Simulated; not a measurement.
## Li2PdF2: input and output

Input file of the program:

```yaml
crystal:
  lattice:
    - [0.0, 3.064943, 0.0]
    - [3.853071, 0.0, 0.0]
    - [1.926536, 1.532472, -4.8184]
  atoms:
    - { symbol: Pd, position: [0.0, 0.0, 0.0], spin: 1, spin_axis: [0.26479, 0.95762, 0.11338] }
    - { symbol: Li, position: [0.265, 0.265, 0.47] }
    - { symbol: Li, position: [0.735, 0.735, 0.53] }
    - { symbol: F, position: [0.643, 0.143, 0.714] }
    - { symbol: F, position: [0.357, 0.857, 0.286] }
kpoints:
  mp_grid: { grid: [6, 5, 4], shift: [0.5, 0.0, 0.0] }
  band_path:
    path:
      - [0.0, 0.0, 0.0]
      - [0.5, 0.0, 8.0e-08]
      - [0.5, -0.5, -0.24999998]
      - [0.0, -0.5, -0.50000006]
      - [0.0, 0.0, 0.0]
      - [0.5, -0.5, 2.0e-08]
      - [0.5, -0.5, -0.24999998]
    npoints: 8
magnetization:
  noncollinear: true
  spin_orbit: true
scf:
  occupations: { method: gaussian, width: 0.0252 }
  lower_state_search: "off"
  max_iter: 200
hamiltonian:
  pseudopotentials: { kind: paw_fr }
  xc: pbe
basis:
  ecutwfc: 420
  fft_grid_basis: typed
output:
  forces: true
  stress: true
  eigenvalues: true
  bader: true
  populations: true
  elf: true
  write_potential: true
  volumetric_format: npy
  dos:
    e_range: [-12, 8]
    de: 0.05
    projected: { site_lists: { F: [F], Li: [Li], Pd: [Pd] } }
    method: { smearing: { sigma: 0.1, scheme: gaussian } }
checkpoint:
  read: saved_state
```

The saved state is an earlier solution for the same cell, perhaps on another mesh. No atom carries over 0.3 μB, and the net moment is 0.21 μB a cell; the state need not be the lowest.

Parts of the output:

```
SCF iter   1: F=—  Δρ=1.12e-2  dr2=7.30e-3  dr2_m=2.14e-3  |M|=1.97e-1 ∫|m|=2.72e-1 μB mc-row=0.0e0 uncertified=2
SCF iter   2: F=—  Δρ=7.94e-3  dr2=2.27e-3  dr2_m=1.07e-3  |M|=2.03e-1 ∫|m|=2.77e-1 μB mc-row=0.0e0
SCF iter   3: F=—  Δρ=5.53e-3  dr2=1.93e-3  dr2_m=5.97e-4  |M|=2.10e-1 ∫|m|=2.81e-1 μB mc-row=0.0e0
SCF iter   4: F=—  Δρ=2.06e-3  dr2=2.01e-3  dr2_m=7.96e-5  |M|=2.02e-1 ∫|m|=2.74e-1 μB mc-row=0.0e0
SCF iter   5: F=—  Δρ=7.95e-4  dr2=5.79e-4  dr2_m=3.48e-5  |M|=2.11e-1 ∫|m|=2.87e-1 μB mc-row=0.0e0
SCF iter   6: F=—  Δρ=8.51e-4  dr2=5.95e-4  dr2_m=6.00e-6  |M|=2.11e-1 ∫|m|=2.90e-1 μB mc-row=0.0e0
SCF iter   7: F=—  Δρ=4.68e-4  dr2=8.68e-5  dr2_m=3.21e-5  |M|=2.05e-1 ∫|m|=2.85e-1 μB mc-row=0.0e0
SCF iter   8: F=—  Δρ=2.30e-4  dr2=4.94e-6  dr2_m=8.07e-6  |M|=2.06e-1 ∫|m|=2.86e-1 μB mc-row=0.0e0
SCF iter   9: F=—  Δρ=2.87e-5  dr2=4.96e-7  dr2_m=1.95e-7  |M|=2.06e-1 ∫|m|=2.86e-1 μB mc-row=0.0e0
SCF iter  10: F=—  Δρ=2.50e-5  dr2=2.83e-7  dr2_m=1.17e-7  |M|=2.06e-1 ∫|m|=2.86e-1 μB mc-row=0.0e0
SCF iter  11: F=—  Δρ=1.92e-5  dr2=1.98e-7  dr2_m=7.34e-8  |M|=2.06e-1 ∫|m|=2.86e-1 μB mc-row=0.0e0
SCF iter  12: F=—  Δρ=1.49e-5  dr2=1.58e-7  dr2_m=3.07e-8  |M|=2.06e-1 ∫|m|=2.87e-1 μB mc-row=0.0e0
SCF iter  13: F=-9000.7126 eV  Δρ=1.29e-5  dr2=2.56e-8  dr2_m=2.83e-8  |M|=2.06e-1 ∫|m|=2.87e-1 μB mc-row=0.0e0
SCF iter  14: F=-9000.7126 eV  Δρ=1.25e-5  dr2=1.64e-8  dr2_m=2.64e-8  |M|=2.06e-1 ∫|m|=2.87e-1 μB mc-row=0.0e0
SCF iter  15: F=-9000.7126 eV  Δρ=1.29e-5  dr2=1.02e-8  dr2_m=2.49e-8  |M|=2.06e-1 ∫|m|=2.87e-1 μB mc-row=0.0e0
SCF iter  16: F=-9000.7126 eV  Δρ=1.34e-5  dr2=1.58e-9  dr2_m=2.46e-8  |M|=2.06e-1 ∫|m|=2.87e-1 μB mc-row=0.0e0
SCF iter  17: F=-9000.7126 eV  Δρ=1.33e-5  dr2=8.60e-10  dr2_m=2.45e-8  |M|=2.06e-1 ∫|m|=2.87e-1 μB mc-row=0.0e0
SCF iter  18: F=-9000.7126 eV  Δρ=1.31e-5  dr2=4.47e-11  dr2_m=2.42e-8  |M|=2.06e-1 ∫|m|=2.87e-1 μB mc-row=0.0e0
Magnetization: |M| = 0.2058 μB,  M = (+0.0504, +0.1980, +0.0243) μB
Absolute magnetization: 0.2854 μB (∫|m|, with the PAW one-centre terms)
  site 0: m = (+0.0447, +0.1711, +0.0205) μB, |m| = 0.1780 μB  (R = 0.85 Å)
  site 1: m = (-0.0003, -0.0010, -0.0001) μB, |m| = 0.0010 μB  (R = 0.80 Å)
  site 2: m = (-0.0003, -0.0010, -0.0001) μB, |m| = 0.0010 μB  (R = 0.80 Å)
  site 3: m = (+0.0045, +0.0178, +0.0022) μB, |m| = 0.0185 μB  (R = 0.80 Å)
  site 4: m = (+0.0045, +0.0178, +0.0022) μB, |m| = 0.0185 μB  (R = 0.80 Å)
Free energy (F): -9000.7126 eV
Harris-Foulkes:  -9000.7126 eV  (|F-HF|=8.73e-9)
Internal energy: -9000.7118 eV  (E = F + TS)
E sigma→0 (E₀):  -9000.7122 eV
Entropy (-TS):   -0.0007 eV (-0.149 meV/atom)
Fermi energy:    9.7755 eV
--- Per-component energies (eV) ---
  E_band       = -522.2717
  E_kinetic    = 984.8650
  E_local      = -4486.0273  (includes V_loc(G=0)·N_el)
  E_nonlocal   = 302.6458
  E_hartree    = 1807.4649
  E_xc         = -351.6978
  E_vxc        = -446.4902  (∫ρ·V_xc dr)
  E_paw        = -4198.8716  (= ΣΔE_a)
  E_vpaw       = -492.1988  (= ΣTr[D̂ρ^β])
  E_aug_tail   = 0.0043  (compensation charges beyond the density's cutoff)
  E_ewald      = -3059.0950
  E_smearing   = -0.0007  (= −TS)
--- Forces (eV/Å), atoms counted from 1 ---
  atom   1  Pd     0.0000     0.0000     0.0000
  atom   2  Li    -0.0004    -0.0008     0.8189
  atom   3  Li     0.0004     0.0008    -0.8189
  atom   4  F      0.0001    -0.0020     4.5980
  atom   5  F     -0.0001     0.0020    -4.5980
--- Stress (GPa, compression-positive) ---
        0.6001       0.0134       0.0000
        0.0133      52.0006      -0.0329
        0.0000      -0.0329      26.9818
  P = ⅓ Tr σ = 26.5275 GPa (265.275 kbar)
--- Löwdin populations: 5 sites ---
  site symbol       q [e]
     0     Pd     17.4292
     1     Li      2.3959
     2     Li      2.3959
     3      F      7.7195
     4      F      7.7195
  spilling = 0.0089 (of n_electrons = 38.0000)
--- Bader charges: 5 sites ---
  site symbol  charge [e]  shift [e]  m_x [muB]  m_y [muB]  m_z [muB]
     0     Pd      0.0775     0.0009     0.0454     0.1758     0.0213
     1     Li      0.8796     0.0005    -0.0005    -0.0017    -0.0002
     2     Li      0.8796     0.0005    -0.0005    -0.0017    -0.0002
     3      F     -0.9184     0.0001     0.0031     0.0128     0.0017
     4      F     -0.9184     0.0001     0.0031     0.0128     0.0017
```

Total energies depend on the potentials used, so only differences within one code and one set of settings carry meaning.

Origin: a known structure type with other elements, at an estimated volume, so it need not be a known compound. Caveats: the SCF threshold is loose for a stress; the k mesh is coarse if the cell is a metal; atoms or cell far from equilibrium.

The run behind this (5 atoms in its input) took 49 s (wall time) on 2 threads (processor not recorded). The program was a development build.
